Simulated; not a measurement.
Computed with DFT PBE, scalar-relativistic, plane waves, PAW. All cells share a 420 eV cutoff and Γ-centred k meshes spaced at most about 0.3 Å⁻¹ (2π included). Spin is collinear.

Each guess is relaxed in cell and atoms at zero pressure, on a coarse mesh first where it starts far from rest and then on a converged one. The steps can't lower the symmetry of the start, but it can rise. Energies are static (0 K, no zero-point motion).

Two unrelaxed guesses for CaCoC4N4:

Guess 1. (collinear spin from parallel moments)

```xyz
10
Lattice="6.1009 0.0000 0.0000 0.0000 6.1009 0.0000 0.0000 0.0000 6.1009" Properties=species:S:1:pos:R:3 pbc="T T T"
Ca    0.0000    0.0000    0.0000
Co    3.0504    3.0504    3.0504
C     1.2159    1.2159    1.2159
C     1.2159    4.8850    4.8850
C     4.8850    1.2159    4.8850
C     4.8850    4.8850    1.2159
N     1.8914    1.8914    1.8914
N     1.8914    4.2095    4.2095
N     4.2095    1.8914    4.2095
N     4.2095    4.2095    1.8914
```

Guess 2. (collinear spin from parallel moments)

```xyz
10
Lattice="6.1165 0.0000 0.0000 0.0000 6.1165 0.0000 0.0000 0.0000 6.1165" Properties=species:S:1:pos:R:3 pbc="T T T"
Ca    3.0582    3.0582    3.0582
Co    0.0000    0.0000    0.0000
C     1.1068    1.1068    1.1068
C     1.1068    5.0097    5.0097
C     5.0097    1.1068    5.0097
C     5.0097    5.0097    1.1068
N     1.7823    1.7823    1.7823
N     1.7823    4.3342    4.3342
N     4.3342    1.7823    4.3342
N     4.3342    4.3342    1.7823
```

Task: Where do they end, and which end is lower?

Result: Guess 2 ends lower, by 160 meV/atom. Guess 1: P-43m at 22.7 Å³/atom → P-43m at 26.9 Å³/atom; Guess 2: P-43m at 22.9 Å³/atom → P-43m at 24.9 Å³/atom. The shortest distance is 1.17 Å (C–N) in the end of guess 1 and 1.17 Å (C–N) in the end of guess 2. End of guess 1. Conventional cell: a = 6.457 Å. Ca is surrounded by 4 C at 2.50 Å; around Co lie 4 N at 1.92 Å; C is surrounded by 1 N at 1.17 Å and 1 Ca at 2.50 Å; N has 1 C at 1.17 Å and 1 Co at 1.92 Å. End of guess 2. Conventional cell: a = 6.292 Å. Around Ca lie 4 N at 2.35 Å; around Co lie 4 C at 1.93 Å; C is surrounded by 1 N at 1.17 Å and 1 Co at 1.93 Å; N is surrounded by 1 C at 1.17 Å and 1 Ca at 2.35 Å.

Ends held by symmetry can be saddle points. Even the lowest of the cells shown lies +0.04 eV/atom against the elements. Another magnetic order may lie lower. Some structure types and database cells were kept out of the candidates from the start, so a known form may be missing.
